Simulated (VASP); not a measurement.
# C₂H₄O₂: constrained RPA: interaction by choice of target states

C₂H₄O₂, molecule in box, 8 atoms in the cell. PBE, constrained RPA for the effective Coulomb interaction; PAW potentials O_GW, C_GW, H_GW (PBE set).

Empty bands asked for: 150; Cutoff of the response function (eV): 100.

## Input

INCAR.step1:
```
SYSTEM = H2CO
ENCUT = 420
PREC = Accurate
ISMEAR = -1
SIGMA = 0.02
LASPH = .True.
EDIFF = 1E-7
GGA = PE
ALGO = Normal
NELM = 150
LWAVE = .True.
LCHARG = .False.
```

INCAR.step2, as INCAR.step1 but for:
```
- ALGO = Normal
- NELM = 150
+ ALGO = Exact
+ NELM = 1
+ NBANDS = 162
+ LOPTICS = .True.
```

INCAR.step3:
```
SYSTEM = H2CO
ENCUT = 420
PREC = Accurate
ISMEAR = -1
SIGMA = 0.02
LASPH = .True.
GGA = PE
ALGO = CRPA
NBANDS = 164
ENCUTGW = 100
PRECFOCK = Fast
LOCALIZED_BASIS = BLOCH
LWAVE = .False.
LCHARG = .False.
NCRPA_BANDS = 12
NTARGET_STATES = 12
```

INCAR.step4, as INCAR.step3 but for:
```
- NCRPA_BANDS = 12
- NTARGET_STATES = 12
+ NCRPA_BANDS = 12 13
+ NTARGET_STATES = 12 13
```

INCAR.step5 to INCAR.step6 change the same tags again: NCRPA_BANDS = 11 12 13 14, 10 11 12 13 14 15; NTARGET_STATES = 11 12 13 14, 10 11 12 13 14 15.

INCAR.step7, as INCAR.step6 but for:
```
- NCRPA_BANDS = 10 11 12 13 14 15
- NTARGET_STATES = 10 11 12 13 14 15
+ NTARGET_STATES = 12 13
```

KPOINTS:
```
k-points
0
Gamma
  1 1 1
```

POSCAR:
```
H2CO
1.0
    8.0400000000      0.0000000000      0.0000000000
    0.0000000000      7.5100000000      0.0000000000
    0.0000000000      0.0000000000      8.1700000000
O C H
2 2 4
Direct
    0.4204788700      0.4733888100      0.3367503000
    0.4067350700      0.3945206400      0.6544247200
    0.5278669300      0.5368908100      0.4209975400
    0.5351679100      0.5034953400      0.6014504300
    0.6263246300      0.6230292900      0.3688310900
    0.6578171600      0.4451331600      0.6287943600
    0.5327425400      0.6338814900      0.6632497000
    0.3421828400      0.3661185100      0.5577417300
```

Commands (each step's output is kept before the next begins):
```
cat potpaw_PBE.64/O_GW/POTCAR potpaw_PBE.64/C_GW/POTCAR potpaw_PBE.64/H_GW/POTCAR > POTCAR
cp INCAR.step1 INCAR
mpirun -np 4 vasp_std > vasp.out
cp INCAR.step2 INCAR
mpirun -np 4 vasp_std > vasp.out
cp INCAR.step3 INCAR
mpirun -np 4 vasp_std > vasp.out
rm WFULL*.tmp
cp INCAR.step4 INCAR
mpirun -np 4 vasp_std > vasp.out
rm WFULL*.tmp
cp INCAR.step5 INCAR
mpirun -np 4 vasp_std > vasp.out
rm WFULL*.tmp
cp INCAR.step6 INCAR
mpirun -np 4 vasp_std > vasp.out
rm WFULL*.tmp
cp INCAR.step7 INCAR
mpirun -np 4 vasp_std > vasp.out
```

## Result

- Smallest screened Coulomb mean in the table (eV): 6.43
- Largest (eV): 9.38

Interaction by choice of target states:

| Target states | Number of target states | Screened Coulomb mean (eV) | Screened exchange between states (eV) | Bare exchange between states (eV) |
|---|---|---|---|---|
| HOMO | 1 | 9.38 | - | - |
| HOMO and LUMO | 2 | 8.50 | 0.28 | 0.31 |
| HOMO-1 to LUMO+1 | 4 | 6.43 | 0.11 | 0.15 |
| full screening, integrals of HOMO and LUMO | 2 | 8.50 | 0.26 | 0.31 |

Limits: the molecule sits in a small periodic box, whose images bear on all the integrals, and no larger one was tried; the means run over equal and unlike pairs of target states, whose integrals can move in opposite directions.

VASP 6.6.1 took 1643 s on 4 cores (Intel Xeon 6975P-C (Granite Rapids)), a shared host.
